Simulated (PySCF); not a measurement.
The system is F4C, in a box.

```
F C
1.0
    12.00000    0.00000    0.00000
     0.00000   11.00000    0.00000
     0.00000    0.00000   11.00000
F C
4 1
Direct
  0.41461 0.48888 0.58900
  0.58629 0.43959 0.53975
  0.45239 0.41370 0.41715
  0.50494 0.59275 0.45994
  0.48897 0.47811 0.50229
```

The cell isn't the ideal one: atoms moved at random, drawn with an rms of 0.05 Å.

Base run:

| Property | Result |
| --- | --- |
| Program | PySCF 2.14.0 |
| Functional | N12 |
| Potentials or basis | 6-31g* (all-electron) |
| k mesh | 1 × 1 × 1 |
| Occupations | fixed |
| Spin | no spin polarisation |

Its results: gap between the frontier levels 12.93 eV.

The run is repeated on the same cell with these changes: functional from N12 to PBE. What comes out?

Gap between the frontier levels 12.76 eV.

Caveats: this is a molecule in a periodic box at the Γ point, so its band gap is the HOMO-LUMO gap; the basis of atomic orbitals isn't converged, which shifts pressures, moduli and gaps.

Of two timed runs behind this (inputs of 5 atoms), the shorter needed 10 s of wall time and the longer 22 s, on 2 threads of Intel Xeon at 2.7 GHz. The hosts were shared, so the times are rough.
